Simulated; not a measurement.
The calculation used DFT PBE, scalar-relativistic, plane waves, PAW. Settings: cutoff 420 eV, Γ-centred meshes spaced at most about 0.3 Å⁻¹, and about 0.25 Å⁻¹ or finer for metals (2π included), Gaussian smearing. No spin polarisation.

All energies are static (0 K, no zero-point motion).

Two forms of CaAl4O were relaxed alike.

A.

Space group P4/mmm (No. 123). a = 3.903 Å, b = 3.903 Å, c = 7.890 Å, α = 90.00°, β = 90.00°, γ = 90.00°
```
atom  site  symmetry       x       y       z
  Ca    1d     4/mmm  0.5000  0.5000  0.5000
  Al    4i      2mm.  0.5000  0.0000  0.8174
   O    1a     4/mmm  0.0000  0.0000  0.0000
```

B.

Space group P-6m2 (No. 187). a = 5.631 Å, b = 5.631 Å, c = 3.987 Å, α = 90.00°, β = 90.00°, γ = 120.00°
```
atom  site  symmetry       x       y       z
  Ca    1a      -6m2  0.0000  0.0000  0.0000
  Al    1e      -6m2  0.6667  0.3333  0.0000
  Al    3k       mm2  0.0187  0.5094  0.5000
   O    1c      -6m2  0.3333  0.6667  0.0000
```

Problem. Which would you expect to be lower, and how large is the difference?

Solution. B is lower, by 70 meV/atom. A has space group P4/mmm (No. 123), 20.0 Å³/atom and no gap on its mesh; B has space group P-6m2 (No. 187), 18.2 Å³/atom and no gap. The shortest distance is 2.43 Å (Al–O) in A and 2.52 Å (Al–O) in B. The denser one is the lower, and pressure would at first widen the difference. In A, Ca is surrounded by 8 Al at 3.17 Å and 4 Ca at 3.90 Å; Al has 2 O at 2.43 Å, 5 Al at 2.76–2.88 Å and 2 Ca at 3.17 Å; O has 8 Al at 2.43 Å. In B, Ca has 3 Al at 3.25 Å, 3 O at 3.25 Å and 12 Al at 3.45 Å; Al on a site of symmetry -6m2 is surrounded by 6 Al at 2.63 Å, 3 Ca at 3.25 Å and 3 O at 3.25 Å; O is surrounded by 6 Al at 2.52 Å, 3 Ca at 3.25 Å and 3 Al at 3.25 Å; 1 more site not described. Both come from invented guesses. Shaken at random and relaxed again, B falls into a cell with space group Pm (No. 6), 0.59 eV/atom lower and the lowest form computed, so it is a saddle point or a shallow minimum.

A magnetic state wasn't ruled out in cells without spin, among them P4/mmm, P-6m2. Cells without such a test can be saddle points. Some types were kept out of the candidates beforehand, so the set may lack a known form.
